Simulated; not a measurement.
The elements of this relaxed trial crystal are hidden behind letters.

```
lattice vectors (Å)
   3.1848    0.0000    0.0000
   0.0000    3.1848    0.0000
   0.0000    0.0000   13.5460
fractional positions
X 0.0000 0.0000 0.8417
X 0.5000 0.5000 0.0000
X 0.0000 0.0000 0.1583
X 0.5000 0.5000 0.3169
X 0.5000 0.5000 0.6831
Z 0.0000 0.0000 0.5000
Q 0.5000 0.0000 0.0792
Q 0.0000 0.5000 0.2376
Q 0.5000 0.0000 0.3942
Q 0.0000 0.5000 0.6058
Q 0.5000 0.0000 0.7624
Q 0.0000 0.5000 0.9208
```

The calculation used an electronic-structure code, DFT PBE, scalar-relativistic, plane waves, PAW. Plane waves to 420 eV, an 8×8×2 mesh through Γ for the 12-atom cell and 0.02 eV Gaussian smearing; no spin polarisation.

| Property | Result |
| --- | --- |
| Space group | P-4m2 (No. 115) |
| Conventional cell | a = 3.185 Å, c = 13.546 Å |
| Volume per atom | 11.45 Å³ |
| Density | 4.03 g/cm³ |
| Formation energy | −1.064 eV/atom |
| Gap on the 8×8×2 mesh of the 12-atom cell | 2.18 eV |

Energies are uncorrected and count from the elements' standard states at the same level.

Question: X is a p-block element of period 3, Z is a p-block element of period 5 and Q is a p-block element of period 2. Which elements are they?

Answer: X = Al, Z = In, Q = N, so the formula is Al5InN6. Density times volume gives a mean mass of 4.03 × 11.45/1.6605 = 27.8 u per atom, and this set has 27.8 u. Al on a site of symmetry 2mm is surrounded by 4 N at 1.92 Å; around In lie 4 N at 2.14 Å; N on its first site has 4 Al at 1.92 Å; 4 more sites not described. Other sets within the hints have nearly the same mass, so mass alone doesn't settle it; this one was computed.

Kohn–Sham gaps at this level usually fall short of measured ones. A structure relaxed within its symmetry needn't be a true minimum.

Wall times with 12 atoms in the input, where recorded: PBE single point, 11 s; PBE cell relaxation (2 runs), 77 to 85 s each. They ran on one thread of Arm Neoverse V1. Launch command: `dft run input.yaml --threads 1 --pin off --max-ram 2560MiB --backend cpu --events-out ev --progress --plain --runs-dir out`. The times give a sense of scale, and aren't a controlled comparison. The hosts were shared, so the times are rough. The program was a development build.
